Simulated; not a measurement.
Simulated. Plane-wave DFT: an element X is put into a periodic supercell of the crystal below and the atoms relax. X is one of the candidates, and is told by the neutral defect's formation energy over the elements (uncorrected), its moments where the run had spin, and its relaxed neighbours, eight at most.

```
cell
1.0
     0.0000    2.9414    2.9414
     2.9414    0.0000    2.9414
     2.9414    2.9414    0.0000
La S
1 1
Direct
  0.5000 0.5000 0.5000
  0.0000 0.0000 0.0000
```

host atoms in supercell: 32
functional: PBE
wave cutoff: 420 eV
k mesh: 3, 3, 3
k shift: 0, 0, 0 mesh steps
gaussian smearing: 0.05 eV
start displacement: 0.05 angstrom
electrons started on: no chosen atoms
candidate elements: N, Na, Al, Hf, Pb, Bi
found formation energy: 2.876 eV
found largest move from host sites: 0.204 angstrom

```csv
supercell vector,supercell times a (host cell vectors),supercell times b (host cell vectors),supercell times c (host cell vectors)
A,1,1,-3
B,-3,1,1
C,1,1,1
```

| change element | change kind | change place a (host cell vectors) | change place b (host cell vectors) | change place c (host cell vectors) |
| --- | --- | --- | --- | --- |
| X | on La | -1.5 | 1.5 | 0.5 |

| found neighbour element | found neighbour distance (angstrom) |
| --- | --- |
| S | 2.692 |
| S | 2.734 |
| S | 2.752 |
| S | 2.753 |
| S | 2.772 |
| S | 2.815 |

Question: Which element is X?

Answer: Hf.

Caveats: one random start near the defect, so other minima are possible; the supercell is small.

Wall-clock times: PBE cell relaxation (2 atoms), 1.7 s; PBE single point (32 atoms), 11 s; PBE relaxation (32 atoms), 11 min. They ran on 8 threads of Arm Neoverse V1. Launch command: `dft run input.yaml --threads 8 --pin off --max-ram 14336MiB --backend cpu --events-out ev --progress --plain --runs-dir out`. The times give a sense of scale, and aren't a controlled comparison. The machines were shared, so the times are rough. The program was a development build.
